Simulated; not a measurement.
# A series in volume per atom on Ti

All results are calculated (development build). Equation of state of a cubic crystal from periodic Kohn-Sham density functional theory without spin; pressure corrected for the finite basis.

Cell of the first row (space group Fm-3m, No. 225):
```
cell vectors (Å)
   0.0000     2.0146     2.0146
   2.0146     0.0000     2.0146
   2.0146     2.0146     0.0000
atoms (fractions of the cell vectors)
Ti  0.00000  0.00000  0.00000
```

Settings of every row: formula Ti; structure type fcc; functional PBE; spin treatment none; k mesh 23x23x23; occupation method fermi-dirac; occupation width 0.061225619 eV; wave cutoff 740 eV; datasets hand-made PAW; density cutoff ratio 4.

Limits: a cubic model structure, not a phase known at ambient conditions; the SCF threshold is loose for a stress in some rows.

| row | volume per atom (Å³) | pressure (GPa) | energy above lowest point (meV/atom) |
| --- | --- | --- | --- |
| 1 | 16.353 | ? | ? |
| 2 | 16.701 | 4.687 | 9.83 |
| 3 | 17.048 | 2.229 | 2.36 |
| 4 | 17.396 | -0.019 | 0 |
| 5 | 17.744 | -2.076 | 2.31 |
| 6 | 18.092 | -3.957 | 8.89 |
| 7 | 18.44 | -5.676 | 19.38 |

Question: what pressure and energy above lowest point should row 1 give?

Worked fit of pressure. Take u = (V_r/V)^(2/3) − 1 with V_r = 17.57 Å³ an atom, which is twice the finite (Eulerian) strain; such expansions in the strain, on which the Birch-Murnaghan equation of state is built, carry the rest volume and the bulk modulus. The shown rows have u = 0.03439, 0.02031, 0.00666, -0.00655, -0.01933, -0.03171. Least squares give pressure = −1.0715 + 155.832 × u + 336.3 × u² GPa; a straight line predicts inner rows, each left out in turn, worse (root mean square 0.14 against 0.0028 GPa). The rows lie off it by 0.002, -0.003, 0.000, 0.002, 0.001, -0.001. The pressure vanishes at u = 0.0068, or V = 17.39 Å³ an atom, and there the bulk modulus at fixed shape and fractions is B = −V dP/dV = (2/3)(1 + u) dP/du = 108 GPa. The withheld row has u = 0.04902, so the fit gives −1.0715 + 155.832 × (0.04902) + 336.3 × (0.04902)² = 7.376 GPa.

The calculation gave 7.372 GPa. The fit lies 0.004 GPa (0.031 % of the column's range) above it; its largest miss of a shown row is 0.003 GPa. This row lies beyond the range of the fit.

Worked fit of energy above lowest point. Take u = (V_r/V)^(2/3) − 1 with V_r = 17.57 Å³ an atom, which is twice the finite (Eulerian) strain; such expansions in the strain, on which the Birch-Murnaghan equation of state is built, carry the rest volume and the bulk modulus. The shown rows have u = 0.03439, 0.02031, 0.00666, -0.00655, -0.01933, -0.03171. Least squares give energy above lowest point = 0.594 − 176.4 × u + 13032.1 × u² − 2735 × u³ meV/atom; a parabola predicts inner rows, each left out in turn, worse (root mean square 0.032 against 0.0069 meV/atom). All shown rows lie on it to the printed digit. Its lowest point lies at u = 0.0068, or V = 17.39 Å³ an atom, and the curvature there gives the bulk modulus at fixed shape and fractions, B = (4/9)(1 + u)² E″(u)/V = 108 GPa. The withheld row has u = 0.04902, so the fit gives 0.594 − 176.4 × (0.04902) + 13032.1 × (0.04902)² − 2735 × (0.04902)³ = 22.94 meV/atom.

The calculation gave 22.88 meV/atom. The fit lies 0.06 meV/atom (0.26 % of the column's range) above it; its largest miss of a shown row is 0.00 meV/atom. This row lies beyond the range of the fit.
